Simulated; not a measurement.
Computed with DFT PBE, scalar-relativistic, plane waves, PAW. Cutoff 420 eV, Γ-centred meshes of about 0.25 Å⁻¹ or finer for metals and 0.3 Å⁻¹ for insulators (2π included), Gaussian smearing. Collinear spin where magnetic atoms keep a moment.

All energies are static (0 K, no zero-point motion).

Compare these two cells of Mn2SbN3, each relaxed at this level.

A. (ferromagnetic moments up to 1.9 μB)

```yaml
crystal:
  lattice:
    - [2.57289, -4.70031, 0.00000]
    - [2.57289, 4.70031, 0.00000]
    - [0.00000, 0.00000, 2.83218]
  atoms:
    - { symbol: Mn, position: [0.19744, 0.80256, 0.00000] }
    - { symbol: Mn, position: [0.80256, 0.19744, 0.00000] }
    - { symbol: Sb, position: [0.50000, 0.50000, 0.00000] }
    - { symbol: N, position: [0.00000, 0.00000, 0.00000] }
    - { symbol: N, position: [0.50000, 0.00000, 0.50000] }
    - { symbol: N, position: [0.00000, 0.50000, 0.50000] }
```

B. (no moments)

```yaml
crystal:
  lattice:
    - [2.82679, 1.63205, 3.08066]
    - [-2.82679, 1.63205, 3.08066]
    - [0.00000, -3.26409, 3.08066]
  atoms:
    - { symbol: Mn, position: [0.77912, 0.77912, 0.77912] }
    - { symbol: Mn, position: [0.22088, 0.22088, 0.22088] }
    - { symbol: Sb, position: [0.50000, 0.50000, 0.50000] }
    - { symbol: N, position: [0.00000, 0.00000, 0.50000] }
    - { symbol: N, position: [0.50000, 0.00000, 0.00000] }
    - { symbol: N, position: [0.00000, 0.50000, 0.00000] }
```

Problem. Which would you expect to be lower, and how large is the difference?

Solution. B is lower, by 74 meV/atom. A has space group Cmmm (No. 65), 11.4 Å³/atom and no gap on its mesh; B has space group R-3m (No. 166), 14.2 Å³/atom and no gap. Counting N or Sb atoms around Mn (for each partner element, those within 1.25 times its shortest distance or 1.15 times the sum of covalent radii, where it is the nearest in units of that sum or under 1.3; a plus sign parts groups by distance over the sum of covalent radii), A has Mn 8 and B has Mn 3+1. A holds Sb–Sb chains (shortest 2.83 Å); in B the shortest Sb–Sb distance is 4.49 Å. Their magnetic states differ too. The lower one is the more open, so pressure narrows the difference. Even the lower one lies +0.28 eV/atom against the reference forms of the elements (uncorrected), so neither is stable at this level. In A, Mn has 1 N at 1.86 Å, 4 N at 1.98 Å, 4 Mn at 2.76–2.83 Å, 1 Sb at 2.84 Å and 2 Sb at 3.17 Å; Sb is surrounded by 2 N at 2.57 Å, 2 Sb at 2.83 Å and 2 Mn at 2.84 Å; around N on a site of symmetry mmm lie 2 Mn at 1.86 Å and 2 Sb at 2.57 Å; 1 more site not described. In B, Mn is surrounded by 3 N at 1.71 Å and 1 Sb at 2.58 Å; around Sb lie 2 Mn at 2.58 Å and 6 N at 2.83 Å; around N lie 2 Mn at 1.71 Å, 4 N at 2.83 Å and 2 Sb at 2.83 Å. Both come from trial cells of a structure search, whose lowest cell (Cm, 14.4 Å³/atom) lies 30 meV/atom below the lower of the two.

These runs have no spin–orbit coupling, which can matter for Sb. The magnetic state reached may not be the lowest. Trial moments fell under 0.15 μB along the way in R-3m; another start might hold them. With atoms moved at random, B (by 30 meV/atom) fell into a lower structure. A had no clear such test and can be a saddle point. Some types were kept out of the candidates beforehand, so the set may lack a known form.

Wall time of the runs, where recorded: PBE cell relaxation (4 runs, 6 atoms), 31 s to 5.9 min each on 1 to 4 threads; PBE phonon run, 6.1 min on 3 threads. They ran on Arm Neoverse V1. Launch command of the longest: `dft run input.yaml --threads 3 --pin off --max-ram 7680MiB --backend cpu --events-out ev --progress --plain --runs-dir out`. This isn't a like-for-like benchmark. The hosts were shared with other jobs. The program was a development build.
